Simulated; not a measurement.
# Two states of K3CrF6

```
K Cr F
1.0
     0.00000    4.37677    4.37677
     4.37677    0.00000    4.37677
     4.37677    4.37677    0.00000
K Cr F
3 1 6
Direct
  0.25000 0.25000 0.25000
  0.75000 0.75000 0.75000
  0.00000 0.00000 0.00000
  0.50000 0.50000 0.50000
  0.30760 0.69240 0.30760
  0.30760 0.69240 0.69240
  0.69240 0.30760 0.69240
  0.69240 0.30760 0.30760
  0.30760 0.30760 0.69240
  0.69240 0.69240 0.30760
```

Level: PBE, with U_eff = 3.87 eV on Cr d, V = 1.14 eV between Cr d and F p within 2.021 Å (all-electron-ortho-atomic projectors); 420 eV; 5×5×5 Γ-centred mesh; gaussian occupations (width 0.0211 eV); the program, fixed geometry.

State A: no moments (no spin polarisation). State B: Cr4 up (collinear spin).

Question: Compare the two self-consistent states.

Answer: State B is lower by 377.0 meV an atom at zero smearing.

```
state  free energy (meV/atom)  largest moment in a small sphere (μB)  net moment (μB/cell)  gap on mesh (eV)  pressure (GPa)  largest force (eV/Å)
    A                   376.6                                   0.00                  0.00             metal            20.8                  7.19
    B                     0.0                                   2.06                  3.00              1.69            23.4                  8.39
```

Origin: a known structure type with other elements, at an estimated volume, so it need not be a known compound. Caveats: an odd or shifted mesh can miss the band edges, so this level's true gap may be smaller; atoms or cell far from equilibrium; odd electron count without spin polarisation, so a magnetic state may lie lower.

Run times: of two timed runs behind this (inputs of 10 atoms), the shorter took 26 s of wall time and the longer 36 s, on 2 threads (processor not recorded). The program was a development build.
